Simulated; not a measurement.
Theory: DFT PBE, scalar-relativistic, plane waves, PAW. All cells share a 420 eV cutoff and Γ-centred k meshes spaced at most about 0.3 Å⁻¹ (about 0.25 or finer for metals, 2π included). No spin polarisation.

Energies over the elements count from the elements' standard structures at the same level, with no fitted energy shifts.

Temperature and zero-point effects are left out. Only the structures computed here compete, so a lower one can exist. These runs have no spin–orbit coupling, which can matter for Pb. Kohn–Sham gaps at this level usually fall short of measured ones. The missing spin–orbit coupling can work the other way here. The reference form of S is held partly by dispersion forces, which this level lacks.

A search for SiPbS₃ gave 4 distinct relaxed structures. Coordination counts S atoms around Pb and Si (those within 1.25 times the shortest such distance or 1.15 times the sum of covalent radii; the shortest distance is added where it is long for a bond). Cells relaxed within their symmetry can be saddle points.

**Question.** Which structure of SiPbS₃ came out lowest?

**Answer.** The one with space group R3m (No. 160), reached from: KNbO3 type (R3m). It has a = 7.252 Å, c = 13.736 Å, 41.7 Å³/atom, a gap of 0.89 eV on the mesh. Si has 3 S at 2.05 Å and 1 Pb at 3.19 Å; Pb has 3 S at 2.79 Å, 1 Si at 3.19 Å and 3 S at 3.47 Å; S has 1 Si at 2.05 Å, 1 Pb at 2.79 Å and 1 Pb at 3.47 Å. Its energy over the elements is −0.263 eV/atom. A negative formation energy is needed for stability but isn't enough: competing phases decide. An observed structure of this formula, if there is one, may be missing.

```cif
data_structure
_symmetry_space_group_name_H-M 'R3m:H'
_symmetry_Int_Tables_number 160
_cell_length_a 7.2524
_cell_length_b 7.2524
_cell_length_c 13.7363
_cell_angle_alpha 90.000
_cell_angle_beta 90.000
_cell_angle_gamma 120.000
_cell_volume 625.70
loop_
_atom_site_label
_atom_site_type_symbol
_atom_site_symmetry_multiplicity
_atom_site_Wyckoff_symbol
_atom_site_fract_x
_atom_site_fract_y
_atom_site_fract_z
_atom_site_occupancy
Si1 Si 3 a 0.33333 0.66667 0.88271 1
Pb1 Pb 3 a 0.33333 0.66667 0.11496 1
S1 S 9 b 0.67826 0.83913 0.24305 1
```

**Question.** How much higher is the Pm-3m structure with 20.1 Å³/atom and coordination Si 6, Pb 12 from 3.3 Å (reached from: CsCdCl3 type (Pm-3m))?

**Answer.** 100 meV/atom. It has the cubic perovskite type. It has no gap on its mesh.

**Question.** How much higher is the Pm-3m structure with 27.1 Å³/atom and coordination Si 12 from 3.6 Å, Pb 6 (reached from: Tb3GaC type (Pm-3m))?

**Answer.** 1.15 eV/atom. It has the cubic perovskite type. It has no gap on its mesh.

Some candidate types were left out of the draw beforehand, so a known form may be missing.
